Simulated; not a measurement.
Theory: DFT PBE, scalar-relativistic, plane waves, PAW. All cells share a 420 eV cutoff and Γ-centred k meshes spaced at most about 0.3 Å⁻¹ (about 0.25 or finer for metals, 2π included). No spin polarisation.

Temperature and zero-point effects are left out.

Compare these two cells of HfAl5N6, each relaxed at this level.

A.

Space group P4/mmm (No. 123). a = 2.979 Å, b = 2.979 Å, c = 12.509 Å, α = 90.00°, β = 90.00°, γ = 90.00°
| atom | site | symmetry | x | y | z |
| --- | --- | --- | --- | --- | --- |
| Hf | 1a | 4/mmm | 0.0000 | 0.0000 | 0.0000 |
| Al | 2h | 4mm | 0.5000 | 0.5000 | 0.1815 |
| Al | 2g | 4mm | 0.0000 | 0.0000 | 0.3414 |
| Al | 1d | 4/mmm | 0.5000 | 0.5000 | 0.5000 |
| N | 2g | 4mm | 0.0000 | 0.0000 | 0.1830 |
| N | 2h | 4mm | 0.5000 | 0.5000 | 0.3410 |
| N | 1b | 4/mmm | 0.0000 | 0.0000 | 0.5000 |
| N | 1c | 4/mmm | 0.5000 | 0.5000 | 0.0000 |

B.

Space group P-3m1 (No. 164). a = 2.931 Å, b = 2.931 Å, c = 14.589 Å, α = 90.00°, β = 90.00°, γ = 120.00°
| atom | site | symmetry | x | y | z |
| --- | --- | --- | --- | --- | --- |
| Hf | 1b | -3m. | 0.0000 | 0.0000 | 0.5000 |
| Al | 2d | 3m. | 0.3333 | 0.6667 | 0.8393 |
| Al | 2d | 3m. | 0.6667 | 0.3333 | 0.6782 |
| Al | 1a | -3m. | 0.0000 | 0.0000 | 0.0000 |
| N | 2c | 3m. | 0.0000 | 0.0000 | 0.7590 |
| N | 2d | 3m. | 0.3333 | 0.6667 | 0.6011 |
| N | 2d | 3m. | 0.3333 | 0.6667 | 0.0803 |

Problem. Which would you expect to be lower, and how large is the difference?

Solution. B is lower, by 68 meV/atom. A has Hf and Al ordered on rock salt sites, space group P4/mmm (No. 123), 9.3 Å³/atom and no gap on its mesh; B has Hf and Al ordered on rock salt sites, space group P-3m1 (No. 164), 9.0 Å³/atom and no gap. Counting N atoms around Al and Hf (those within 1.25 times the shortest such distance or 1.15 times the sum of covalent radii, 1.27 where that leaves under three), A and B both have Hf 6, Al 6. Both come from invented guesses.

These runs have no spin–orbit coupling, which can matter for Hf. Cells relaxed within their symmetry can be saddle points.
